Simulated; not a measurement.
Level of theory: DFT PBE, scalar-relativistic, plane waves, PAW. All cells share a 420 eV cutoff and Γ-centred k meshes spaced at most about 0.3 Å⁻¹ (about 0.25 or finer for metals, 2π included). No spin polarisation in the final relaxations.

Temperature and zero-point effects are left out.

Compare these two cells of Zn2CdSeS2, each relaxed at this level.

A. Space group P6/mmm (No. 191), hexagonal, a = 4.714 Å, c = 9.759 Å. Zn has 3 Cd at 2.72 Å and 3 Zn at 2.72 Å; around Cd lie 2 S at 2.63 Å and 6 Zn at 2.72 Å; around Se lie 2 S at 2.25 Å; S has 1 Se at 2.25 Å and 1 Cd at 2.63 Å.

B. Space group P4/mmm (No. 123), tetragonal, a = 5.430 Å, c = 4.794 Å. Around Zn lie 2 S at 2.40 Å; around Cd lie 4 S at 2.71 Å; Se is surrounded by 4 S at 2.71 Å; S has 2 Zn at 2.40 Å, 2 Cd at 2.71 Å and 2 Se at 2.71 Å.

Task: Which would you expect to be lower, and how large is the difference?

Result: B is lower, by 244 meV/atom. A has space group P6/mmm (No. 191), 31.3 Å³/atom and no gap on its mesh; B has space group P4/mmm (No. 123), 23.6 Å³/atom and no gap. Counting S atoms around Cd, Se and Zn (those within 1.25 times the shortest such distance or 1.15 times the sum of covalent radii; the shortest distance is added where it is long for a bond), A has Zn 6 from 3.8 Å, Cd 2, Se 2 and B has Zn 2, Cd 4, Se 4 from 2.7 Å. The denser one is the lower, and pressure would at first widen the difference. Even the lower one lies +0.19 eV/atom against the reference forms of the elements (uncorrected), so neither is stable at this level. Both come from invented guesses. A third cell relaxed alike, in I4/mmm, lies 0.64 eV/atom below the lower of the two.

A magnetic state wasn't ruled out in cells without spin, among them P6/mmm. Cells relaxed within their symmetry can be saddle points.

Cost: 3 of the runs behind this (PBE cell relaxation; inputs of 6 atoms) took 2.2 to 15 min of wall time each, on one thread of Arm Neoverse V2. Launch command: `dft run input.yaml --threads 1 --pin off --max-ram 2560MiB --backend cpu --events-out ev --progress --plain --runs-dir out`. The hosts were shared, and the program was a development build.
